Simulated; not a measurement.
Input

```yaml
crystal:
  lattice:
    - [2.6942521717, 0.0, 0.0]
    - [-1.3471260858, 2.3332908249, 0.0]
    - [0.0, 0.0, 8.931823714]
  atoms:
    - { symbol: Si, position: [0.0, 0.0, 1.0] }
    - { symbol: Si, position: [0.0, 0.0, 0.5] }
    - { symbol: Si, position: [0.3333333333, 0.6666666667, 0.25] }
    - { symbol: Si, position: [0.6666666667, 0.3333333333, 0.75] }
hamiltonian:
  xc: pbesol
  pseudopotentials:
    kind: paw
    paw:
      Si: "pseudopotentials/Si.paw"
basis:
  ecutwfc: 420
  fft_grid_basis: typed
kpoints:
  mp_grid: { grid: [18, 18, 5], shift: [0, 0, 0] }
magnetization:
  spin_polarized: false
scf:
  occupations: { method: fermi_dirac, width: 0.1 }
```

and its output:

```
Warning: the record states the generating functional pbe (its physics header spells it `PBE`), which answers neither for hamiltonian.xc's functional nor for the pbesol family's — results may be inconsistent (PPs are generated against a specific XC)
Engine: dft, aarch64-unknown-linux-gnu
Pseudopotentials: kind: paw
Pseudopotential: Si, paw, valence charge 4, recommended cutoff 420 eV (normal) 
Functional definition: PBEsol
  exchange = pbesol_x
  correlation = pbesol_c
Crystal: 4 atoms, lattice volume = 56.150 Å³
Basis set: ecut = 420 eV, 1091 PW (Γ)
Bands: 12, of which v1, the nominal top of the filled ones, is band 8 counted from 1 (7 counted from 0)
Symmetry: 24 space group operations
Space group: P63/mmc (ITA 194), of the structure as read, at distance tolerance 3.8e-5 Å
k-points: 111 of 1620
Non-local potential: Si, projectors of the file, l = 0: 2, l = 1: 2, l = 2: 2
PAW form: soft (Blöchl's): semilocal exchange-correlation on the pseudo side does not see the compensation charge
PAW frozen core: Si, regenerated for the run's functional, and the local potential with it (the file was generated under x = pbe(κ = 0.804, μ = 0.2195149727645171), c = pbe(β = 0.06672455060314922))
PAW one-centre angular grid: Si, 110 points (default); XC on 64 Gauss nodes
Initial density: superposition of atomic densities (neutral atoms: chi_scale 0, normalization atom), corrected by the library's trained network
Initial wavefunctions: pseudopotential atomic-orbital guess
Functional: x = pbesol(κ = 0.804, μ = 0.12345679012345678), c = pbesol(β = 0.046)
SCF iter   1: F=—  HF=-2484.431980 eV  |F-HF|=—  |Δ(HF+E_count)|=         —  Δρ=2.68e-3  dr2=2.70e-3  ethr=1.77e-3  ⟨swp⟩=6.2  Hψ=20209  notcnv=0  defer=3
automatic band count: the SCF goes on with 16 bands, as 12 were too few: the levels above may hold too much charge
SCF iter   2: F=—  HF=-2484.431799 eV  |F-HF|=—  |Δ(HF+E_count)|=   1.81e-4  Δρ=1.59e-3  dr2=9.85e-4  ethr=1.69e-5  ⟨swp⟩=1.9  Hψ=2996  notcnv=0  defer=2
SCF iter   3: F=—  HF=-2484.431572 eV  |F-HF|=—  |Δ(HF+E_count)|=   2.27e-4  Δρ=7.19e-5  dr2=1.80e-6  ethr=6.16e-6  ⟨swp⟩=2.0  Hψ=2496  notcnv=0  defer=2
SCF iter   4: F=—  HF=-2484.431572 eV  |F-HF|=—  |Δ(HF+E_count)|=   2.93e-7  Δρ=1.72e-5  dr2=6.79e-8  ethr=1.13e-8  ⟨swp⟩=2.1  Hψ=2539  notcnv=0  defer=2
iter 5 did not close the SCF: its close was put off for the readings that it lacked (scf_convergence_deferred on its scf_iter line)
SCF iter   5: F=-2484.431572 eV  HF=-2484.431572 eV  |F-HF|=8.01e-10  |Δ(HF+E_count)|=   3.71e-9  Δρ=1.29e-6  dr2=1.38e-9  ethr=4.24e-10  ⟨swp⟩=2.1  Hψ=2523  notcnv=0  defer=2
SCF iter   6: F=-2484.431572 eV  HF=-2484.431572 eV  |F-HF|=9.55e-11  |Δ(HF+E_count)|=  2.54e-10  Δρ=4.36e-7  dr2=1.52e-10  ethr=8.62e-12  ⟨swp⟩=1.0  Hψ=4428  notcnv=0
SCF 1 converged in 6 iterations: F = -2484.431572 eV  dr2 = 1.52e-10
SCF converged after 6 iterations
Free energy (F): -2484.431572 eV
Harris-Foulkes:  -2484.431572 eV  (|F-HF|=9.55e-11)
Internal energy: -2484.379221 eV  (E = F + TS)
E sigma→0 (E₀):  -2484.405397 eV
Entropy (-TS):   -0.052351 eV (-13.088 meV/atom)
Fermi energy:    11.070616 eV
--- Per-component energies (eV) ---
  E_band       = 84.441275
  E_kinetic    = 166.638224
  E_local      = 14.426488  (includes V_loc(G=0)·N_el)
  E_nonlocal   = 101.614089
  E_hartree    = 1.495661
  E_xc         = -223.796734
  E_vxc        = -193.726780  (∫ρ·V_xc dr)
  E_paw        = -1993.197853  (= ΣΔE_a)
  E_vpaw       = -7.502090  (= ΣTr[D̂ρ^β])
  E_aug_tail   = 0.000029  (compensation charges beyond the density's cutoff)
  E_ewald      = -551.685368
  E_core_change = 0.126243  (= ΣΔE_core)
  E_smearing   = -0.052351  (= −TS)
  E_closure    = 0.000000  (closes the sum)
  Σ components = -2484.431572   (vs F -2484.431572, Δ=0.00e0)
```

The run behind this (4 atoms in its input) took 4 s of wall time on 2 threads of Arm Neoverse N1. The host was shared with other jobs. The program was a development build.
